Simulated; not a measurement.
## A decomposition energy, worked out: Mg2Cd3S5

These are results of DFT PBE, scalar-relativistic, plane waves, PAW, not measurements. All cells share a 420 eV cutoff and Γ-centred k meshes spaced at most about 0.3 Å⁻¹ (2π included). No spin polarisation.

The zero of energy is the elements' standard structures at the same level; no fitted shifts are applied.

All energies are static (0 K, no zero-point motion). The reference form of S is held partly by dispersion forces, which this level lacks.

A trial structure of Mg2Cd3S5 (reached from: Mg and Cd ordered on rock salt sites; relaxed: space group I4/mmm (No. 139), a = 3.817 Å, c = 27.058 Å) has a formation energy of -0.875 eV/atom. At its composition the lowest mixture among the elements and 16 reference phases computed alike (others may be missing) consists of these:

```csv
phase,source,ΔE_f (eV/atom)
CdS (P6_3mc),COD,-0.660
MgS (Fm-3m),textbook type,-1.444
```

Q: Write the balanced decomposition and find its energy per atom, per formula unit and per mole of formula units.

A: Balancing Mg, Cd and S gives Mg2Cd3S5 → 3 CdS + 2 MgS. The left side holds 10 atoms, and the products take 6/10 (CdS) and 4/10 (MgS) of them. The mixture therefore lies at 6/10 × (-0.660) + 4/10 × (-1.444) = -0.974 eV/atom. The reaction energy is -0.974 − (-0.875) = -0.099 eV/atom. Times 10 atoms that is -0.990 eV per Mg2Cd3S5, and times 96.485 it is -96 kJ per mole of Mg2Cd3S5. Decomposition is downhill, so the trial structure is unstable against this mixture.
